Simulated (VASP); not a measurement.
Crystal: MgZn2O3.

```
Mg Zn O
1.0
     4.89000   -2.81500    0.00000
     4.89000    2.81500    0.00000
     0.00000    0.00000    5.15000
Mg Zn O
2 4 6
Direct
  0.33330 0.66670 0.50000
  0.66670 0.33330 0.00000
  0.00000 0.66660 0.00000
  0.66660 0.00000 0.50000
  0.00000 0.33340 0.50000
  0.33340 0.00000 0.00000
  0.00000 0.66660 0.38000
  0.66660 0.00000 0.88000
  0.00000 0.33340 0.88000
  0.33340 0.00000 0.38000
  0.33330 0.66670 0.88000
  0.66670 0.33330 0.38000
```

The cell was built by a generator and needn't be a form met in nature.

```yaml
Program: VASP 6.6.1
Task: relaxation of cell and atoms
Functional: PBE
Potentials_or_basis: VASP PAW PBE potentials, release 64 (Mg, Zn, O)
Cutoff: 520 eV
k_mesh: 3 × 3 × 3
Occupations: gaussian, width 0.15 eV
Spin: no spin polarisation
```

At the start: pressure 6.3 GPa; volume 11.82 Å³/atom.

Where does the relaxation end?

Over 12 steps the energy falls by 11.5 meV/atom and the volume is 12.31 Å³/atom (+4.2 %); space group Cmc2_1 (No. 36, to 0.05 Å).

Step by step:
```tsv
step	energy change (eV)	largest force (eV/Å)	pressure (GPa)	volume (Å³)
1	0.0000	0.3855	6.34	141.78
2	-0.0971	0.1390	-3.41	151.59
3	-0.1339	0.1277	0.21	147.94
4	-0.1338	0.1234	0.06	148.32
5	-0.1324	0.1155	-0.64	148.76
6	-0.1335	0.1196	-1.01	148.46
7	-0.1349	0.0764	1.12	146.90
8	-0.1360	0.0979	0.44	147.60
9	-0.1359	0.1028	0.02	147.71
10	-0.1360	0.0989	0.05	147.65
11	-0.1360	0.0954	0.25	147.63
12	-0.1375	0.0603	-0.36	147.70
```

Final structure:
```
Mg Zn O
1.0
     4.93638   -2.84640    0.00000
     4.93638    2.84640    0.00000
     0.00000    0.00000    5.25603
Mg Zn O
2 4 6
Cartesian
  4.9364 0.9531 2.6265
  4.9364 -0.9531 5.2545
  3.2917 1.8969 5.2477
  3.2917 -1.8969 2.6197
  6.5811 -1.8969 2.6197
  6.5811 1.8969 5.2477
  3.3020 1.8904 2.0076
  3.3020 -1.8904 4.6356
  6.5708 -1.8904 4.6356
  6.5708 1.8904 2.0076
  4.9364 0.9328 4.6228
  4.9364 -0.9328 1.9948
```

Caveat: the k mesh is coarse (spacing up to 0.43 Å⁻¹), so the values aren't converged.

Run time: the PBE cell relaxation behind this (12 atoms in its input) took 2.5 min on one MPI rank of AMD EPYC 9R45 (Zen 5). Command: `mpirun -np 1 vasp_std > vasp.out`. The host was shared with other jobs, which can slow a run.
